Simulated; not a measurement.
Calculated ⁸⁷Sr NMR of the central transition for Sr₃Ti₂O₇

Cell: a COD entry, its atoms then relaxed with PBE in this cell.

```cif
data_Sr3Ti2O7
_symmetry_space_group_name_H-M 'I4/mmm'
_symmetry_Int_Tables_number 139
_cell_length_a 3.8990
_cell_length_b 3.8990
_cell_length_c 20.4000
_cell_angle_alpha 90.000
_cell_angle_beta 90.000
_cell_angle_gamma 90.000
loop_
_atom_site_label
_atom_site_type_symbol
_atom_site_symmetry_multiplicity
_atom_site_Wyckoff_symbol
_atom_site_fract_x
_atom_site_fract_y
_atom_site_fract_z
Sr1 Sr 2 b 0.0000 0.0000 0.5000
Sr2 Sr 4 e 0.0000 0.0000 0.3153
Ti Ti 4 e 0.0000 0.0000 0.0978
O6 O 2 a 0.0000 0.0000 0.0000
O7 O 4 e 0.0000 0.0000 0.1942
O9 O 8 g 0.0000 0.5000 0.0963
```

One atom of each set is listed; the run and its k-mesh use a cell of 12 atoms with edges of 10.57, 10.57, 10.57 Å.

The numbers come from a DFT calculation (r2SCAN, plane waves and PAW, scalar-relativistic, 500 eV cutoff, Γ-centred 11×11×11 k-points, Fermi–Dirac smearing 0.02 eV).

⁸⁷Sr has I = 9/2 and Q = 305.0 mb (Pyykkö 2018); at 16.4 T its Larmor frequency is ν₀ = 30.4 MHz. Only the quadrupole interaction is simulated: positions count from each site's isotropic chemical shift, and shift anisotropy, dipolar and J coupling are left out.

The Sr sites: Sr1 (1 atom; 12 O at 2.76–2.77 Å); Sr2 (2 atoms; 9 O at 2.47–2.76 Å).

Fitted components of the simulated spectrum:

```
component  |C_Q| (MHz)     η
        A         10.1  0.00
        B         35.2  0.00
```

Question: Which site most likely gives which component?

Answer: By the calculation, A is Sr1, B is Sr2. An axis of threefold or higher order runs through Sr1 and Sr2, so V_zz lies along it and η is zero. Like point charges on the first shell alone (each adding as 1/d³) would give the same order.

Without spin–orbit coupling (the program notes it for Sr) the gradients can shift by some per cent, and by up to a factor of two, as the program warns.

Time and hardware: the run behind this (12 atoms in its input) needed 81 s of wall time on 4 threads of Arm Neoverse V1, with a peak memory of 1.7 GiB. Command: `dft run input.yaml --threads 4 --pin off --max-ram 8192MiB --backend cpu --events-out ev --progress --plain --runs-dir out`. The host was shared with other jobs. The program was a development build.
